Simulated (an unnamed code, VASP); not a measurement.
TiH3 in VASP and in the unnamed code

Contents of INCAR:

```
SYSTEM = TiH3
  PREC = Accurate
  ENCUT = 600
  EDIFF = 1E-7
  ISMEAR = 0
  SIGMA = 0.1
  LREAL = .FALSE.
  LASPH = .TRUE.
  NELM = 80
  ALGO = Normal
  ISIF = 3
  LWAVE = .FALSE.
  LCHARG = .FALSE.
  GGA = PE
  IBRION = 2
  NSW = 90
  EDIFFG = -0.04
```

File KPOINTS:

```
Automatic mesh
0
G
  6 6 6
  0 0 0
```

The input POSCAR:

```
TiH3
1.0
   -2.0952084700      2.0952084700      2.0952084700
    2.0952084700     -2.0952084700      2.0952084700
    2.0952084700      2.0952084700     -2.0952084700
Ti H
1 3
Direct
    0.0000000000      0.0000000000      0.0000000000
    0.0000000000      0.5000000000      0.5000000000
    0.5000000000      0.0000000000      0.5000000000
    0.5000000000      0.5000000000      0.0000000000
```

Input for the unnamed code:

```yaml
crystal:
  lattice:
    - [-2.09520847, 2.09520847, 2.09520847]
    - [2.09520847, -2.09520847, 2.09520847]
    - [2.09520847, 2.09520847, -2.09520847]
  atoms:
    - { symbol: Ti, position: [0.0, 0.0, 0.0] }
    - { symbol: H, position: [0.0, 0.5, 0.5] }
    - { symbol: H, position: [0.5, 0.0, 0.5] }
    - { symbol: H, position: [0.5, 0.5, 0.0] }
basis:
  ecutwfc: 420
kpoints:
  mp_grid: { grid: [6, 6, 6] }
hamiltonian:
  xc: pbe
scf:
  occupations: { method: gaussian, width: 0.1 }
  lower_state_search: "off"
output:
  forces: true
  stress: true
  eigenvalues: true
relax:
  adjacent_minimum: "off"
  f_tol: 0.04
  max_steps: 70
  cell: { stress_tol: 0.4 }
```

Alike in both runs: task relaxation of cell and atoms; functional PBE; k mesh 6 × 6 × 6; occupations gaussian, width 0.1 eV; no spin polarisation.

```csv
,VASP,unnamed code
version,VASP 6.6.1,unnamed code
potentials or method,"VASP PAW PBE potentials, release 64 (Ti_sv, H)","scalar-relativistic, plane waves, PAW"
plane-wave cutoff (eV),600,420
valence electrons in the cell,15,15
```

VASP gave:

- gap on the k mesh at the Fermi level, each at its own relaxed structure (eV): none
- relaxed volume (Å³/atom): 6.44
- relaxed cell length with the largest relative difference (Å): 3.222
- energy change over the relaxation (meV/atom): -216

Task: Which values does the unnamed code return?

Result: gap on the k mesh at the Fermi level, each at its own relaxed structure (eV): none; relaxed volume (Å³/atom): 6.44; relaxed cell length with the largest relative difference (Å): 3.222; energy change over the relaxation (meV/atom): -217.

A gap of «none» marks a metal or a gap that the smearing closes.

Caveats: the volume moved by over 15 % (VASP).

Time and hardware:

- unnamed code: 4.2 s of wall time on 1 thread of an Arm Neoverse V1, started by `dft run input.yaml --threads 1 --pin off --max-ram 2048MiB --backend cpu --events-out ev --progress --plain --runs-dir out`.

Each run was timed once on a shared host, so it is rough. The unnamed code's time covers its whole relaxation, of 6 steps. The unnamed code was a development build. These times show the scale of the cost.
